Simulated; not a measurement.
An input (plane waves, PAW) for PaH₃ (BiF3-type structure) that has something wrong with it:

```yaml
crystal:
  lattice:
    - [0.0, 2.6505947252, 2.6505947252]
    - [2.6505947252, 0.0, 2.6505947252]
    - [2.6505947252, 2.6505947252, 0.0]
  atoms:
    - { symbol: Pa, position: [0.0, 0.0, 0.0], spin: 2.0 }
    - { symbol: H, position: [0.5, 0.5, 0.5] }
    - { symbol: H, position: [0.25, 0.25, 0.25] }
    - { symbol: H, position: [0.75, 0.75, 0.75] }
basis:
  ecutwfc: "20 eV"
  ecutrho_ratio: 4
kpoints:
  mp_grid: { grid: [12, 12, 12] }
hamiltonian:
  xc: pbe
scf:
  occupations: { method: gaussian, width: 0.05 }
  max_iter: 100
output:
  forces: true
  stress: true
magnetization:
  spin_polarized: true
```

Launched as:
```sh
dft run input.yaml --threads 2 --pin off --max-ram 3072MiB --backend cpu --events-out ev --progress --plain --runs-dir out
```

Task: What is wrong with it?

Result: A cutoff far too low. Against the sound input: basis.ecutwfc: 420 → "20 eV" (the cap on iterations is only a precaution).

What the program printed:

```
Error: inconsistent input (basis.ecutwfc, kpoints): the smallest per-k basis holds n_pw = 6 plane waves (k-point 18, counted from 0 among those solved) but the deck needs at least 9 band(s) per channel, and no run solves more bands than the smallest per-k basis has plane waves; raise basis.ecutwfc until the smallest per-k basis, which caps the automatic band count, holds at least 9 plane waves
```

The input was refused before any iteration. Cost: 0.07 s on 2 threads of Intel(R) Xeon(R) Platinum 8488C (Sapphire Rapids), with other jobs on the host, peak memory 0.12 GiB. The run before the change (PBE, 420 eV, 12×12×12 mesh) gave:

```tsv
run	P (GPa)	gap on the mesh (eV)	cell moment (μB)	largest force component (eV/Å)
sound	0.0	metal	1.94	0.000
```

The two runs also differ in their start: the sound one had the moments 1.08, 0.00, 0.00, 0.00 μB typed, and went on from the state of an earlier run.

The structure was built from a prototype; whether the compound forms in it isn't claimed.
